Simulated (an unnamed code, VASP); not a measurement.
Two plane-wave programs on WS2

```
CELL_PARAMETERS angstrom
3.14962 0.00000 0.00000
-1.57481 2.72765 0.00000
0.00000 0.00000 24.54000
ATOMIC_POSITIONS crystal
S 0.66667 0.33333 0.30232
S 0.66667 0.33333 0.42957
W 0.33333 0.66667 0.36600
```

Alike in both runs: task single point; functional PBEsol; dispersion D3(BJ); k mesh 12 × 12 × 1; occupations gaussian, width 0.04 eV; no spin polarisation.

|  | VASP | unnamed code |
| --- | --- | --- |
| version | VASP 6.6.1 | unnamed code |
| potentials or method | VASP PAW PBE potentials, release 64 (S, W_sv) | scalar-relativistic, plane waves, PAW |
| plane-wave cutoff (eV) | 520 | 420 |
| valence electrons in the cell | 26 | 26 |

|  | VASP | unnamed code | unnamed code less VASP |
| --- | --- | --- | --- |
| gap on the k mesh at the Fermi level (eV) | 1.91 | 1.91 | -0.005 |
| least direct gap on the mesh (eV) | 1.91 | 1.91 | -0.005 |
| rms of the force components (eV/Å) | 0.032 | 0.024 | -0.0078 |

Caveats: the PAW data sets were made with another functional, which shifts forces and pressure a little (VASP); spin-orbit coupling is left out, which moves the levels of the heavy elements. As with any semilocal functional, this PBEsol gap is likely too small.

Cost of the runs:

- unnamed code: 2.5 s of wall time on 2 threads of an AMD EPYC 9R45 (Zen 5), started by `dft run input.yaml --threads 2 --pin off --max-ram 5120MiB --backend cpu --events-out ev --progress --plain --runs-dir out`.

Each run was timed once on a host shared with other jobs, which can slow it. A run may also have computed things that aren't shown. The unnamed code was a development build.
